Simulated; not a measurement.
## Calculated ⁷⁵As nuclear quadrupole resonance for InAs under strain

Cell: an entry of the Crystallography Open Database (COD), relaxed with PBE at fixed cell and then changed (z compressed by 1 %, ions relaxed).

```yaml
crystal:
  lattice:
    - [0.00000, 3.02900, 2.99871]
    - [3.02900, 0.00000, 2.99871]
    - [3.02900, 3.02900, 0.00000]
  atoms:
    - { symbol: In, position: [0.00000, 0.00000, 0.00000] }
    - { symbol: As, position: [0.25000, 0.25000, 0.25000] }
```

Sites (sets of like atoms) are named by element and the number of their first atom in this list.

Computed with an electronic-structure code: DFT, PBE, plane waves and PAW, scalar-relativistic, 420 eV cutoff, Γ-centred 13×13×13 k-points, Fermi–Dirac smearing 0.05 eV.

⁷⁵As: I = 3/2, Q = 311.0 mb (year-2017 value). Static lattice, zero field.

(1) At which frequencies do the ⁷⁵As NQR lines lie?

## Answers

(1) For I = 3/2 there is one line, ν = (|C_Q|/2)(1 + η²/3)^½.

| site | atoms | V_zz (10²¹ V/m²) | C_Q (MHz) | η | line frequencies (MHz) |
| --- | --- | --- | --- | --- | --- |
| As | 2 | -0.24 | -1.82 | 0.00 | 0.911 |

An axis of threefold or higher order runs through As, so V_zz lies along it and η is zero.

The run finds no gap above 0.1 eV (a metal, or nearly one), so the gradients can move by 10 % or more with the k-mesh. Without spin–orbit coupling (the program notes it for In) the gradients can shift by some per cent, and by up to a factor of two, as the program warns. Semilocal functionals make gaps too small and can close them, so the real compound need not be a metal.

The run behind this (2 atoms in its input) took 15 s of wall time on one thread of Intel Xeon Platinum 8488C (Sapphire Rapids), with a peak memory of 0.6 GiB. Launch command: `dft run input.yaml --threads 1 --pin off --max-ram 3072MiB --backend cpu --events-out ev --progress --plain --runs-dir out`. The host was shared, and the program was a development build.
